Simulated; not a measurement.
The calculation used an electronic-structure code, DFT PBE, scalar-relativistic, plane waves, PAW. Settings: cutoff 420 eV, Γ-centred meshes spaced at most about 0.3 Å⁻¹, and about 0.25 Å⁻¹ or finer for metals (2π included), Gaussian smearing. No spin polarisation.

Formation energies are uncorrected and refer to the elements' standard structures at the same level (O₂ as a molecule).

These are static total energies at zero pressure. The comparison covers the computed candidates alone. These runs have no spin–orbit coupling, which can matter for Hf.

A search for Ba₃HfO gave 6 distinct relaxed structures. Coordination counts Ba or Hf atoms around O (for each partner element, those within 1.25 times its shortest distance or 1.15 times the sum of covalent radii, where it is the nearest in units of that sum or under 1.3). Cells relaxed within their symmetry can be saddle points.

Question: What is the best candidate for Ba₃HfO?

Answer: The one with space group P4/mmm (No. 123), reached from: random cell. It has a = 6.562 Å, c = 4.118 Å, 35.5 Å³/atom, no gap on the mesh. Around Ba on a site of symmetry mmm lie 2 O at 3.28 Å, 4 Ba at 3.87 Å, 4 Hf at 3.87 Å, 2 Ba at 4.12 Å and 4 Ba at 4.64 Å; around Ba on a site of symmetry 4/mmm lie 8 Ba at 3.87 Å and 2 Ba at 4.12 Å; around Hf lie 2 O at 2.06 Å and 8 Ba at 3.87 Å; around O lie 2 Hf at 2.06 Å and 4 Ba at 3.28 Å. Its energy over the elements is −0.70 eV/atom. A negative formation energy is needed for stability but isn't enough: competing phases decide. An observed structure of this formula, if there is one, may be missing.

```
Ba Hf O
1.0
     6.56199    0.00000    0.00000
     0.00000    6.56199    0.00000
     0.00000    0.00000    4.11764
Ba Hf O
3 1 1
Direct
  0.50000 0.00000 0.50000
  0.00000 0.50000 0.50000
  0.00000 0.00000 0.00000
  0.50000 0.50000 0.00000
  0.50000 0.50000 0.50000
```

Question: How much higher is the P4/mmm structure with 47.5 Å³/atom and coordination O 4 (reached from: random cell)?

Answer: 1.12 eV/atom. It has no gap on its mesh.

Question: How much higher is the P4/mmm structure with 45.3 Å³/atom and coordination O 2 (reached from: random cell)?

Answer: 0.40 eV/atom. It has no gap on its mesh.
